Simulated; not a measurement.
All numbers below come from DFT PBE, scalar-relativistic, plane waves, PAW. All cells share a 420 eV cutoff and Γ-centred k meshes spaced at most about 0.3 Å⁻¹ (2π included). No spin polarisation in the final relaxations.

These are static total energies at zero pressure.

Compare these two cells of YF3, each relaxed at this level.

1.

```cif
data_structure
_symmetry_space_group_name_H-M 'Fdd2'
_symmetry_Int_Tables_number 43
_cell_length_a 4.2362
_cell_length_b 12.1322
_cell_length_c 11.2564
_cell_angle_alpha 90.000
_cell_angle_beta 90.000
_cell_angle_gamma 90.000
_cell_volume 578.51
loop_
_atom_site_label
_atom_site_type_symbol
_atom_site_symmetry_multiplicity
_atom_site_Wyckoff_symbol
_atom_site_fract_x
_atom_site_fract_y
_atom_site_fract_z
_atom_site_occupancy
Y1 Y 8 a 0.50000 0.00000 0.49690 1
F1 F 8 a 0.50000 0.00000 0.04887 1
F2 F 16 b 0.20083 0.40093 0.35199 1
```

2.

```cif
data_structure
_symmetry_space_group_name_H-M 'I4_1/amd:1'
_symmetry_Int_Tables_number 141
_cell_length_a 8.5113
_cell_length_b 8.5113
_cell_length_c 4.3816
_cell_angle_alpha 90.000
_cell_angle_beta 90.000
_cell_angle_gamma 90.000
_cell_volume 317.42
loop_
_atom_site_label
_atom_site_type_symbol
_atom_site_symmetry_multiplicity
_atom_site_Wyckoff_symbol
_atom_site_fract_x
_atom_site_fract_y
_atom_site_fract_z
_atom_site_occupancy
Y1 Y 4 a 0.00000 0.00000 0.00000 1
F1 F 4 b 0.00000 0.00000 0.50000 1
F2 F 8 c 0.25000 0.50000 0.37500 1
```

Task: Which is lower in energy, and by how much?

Result: Cell 1 is lower, by 7 meV/atom. Cell 1 has space group Fdd2 (No. 43), 18.1 Å³/atom and a gap of 6.84 eV on its mesh; cell 2 has space group I4_1/amd (No. 141), 19.8 Å³/atom and a gap of 6.60 eV. Counting F atoms around Y (those within 1.25 times the shortest such distance or 1.15 times the sum of covalent radii), cell 1 and cell 2 both have Y 6. The denser one is the lower, and pressure would at first widen the difference. Both come from invented guesses. The part of the Crystallography Open Database at hand lists YF3 in space groups No. 62, 221; no cell shown has one of them.

Kohn–Sham gaps at this level usually fall short of measured ones. Cells relaxed within their symmetry can be saddle points. The Fdd2 cell of YF3 came from shaking the I4_1/amd one.

Run times: of two of the runs behind this (PBE cell relaxation; inputs of 8 atoms), the shorter took 25 s of wall time and the longer 1.8 min, on one thread of Arm Neoverse V1. Launch command: `dft run input.yaml --threads 1 --pin off --max-ram 2560MiB --backend cpu --events-out ev --progress --plain --runs-dir out`. The hosts were shared with other jobs. The program was a development build.
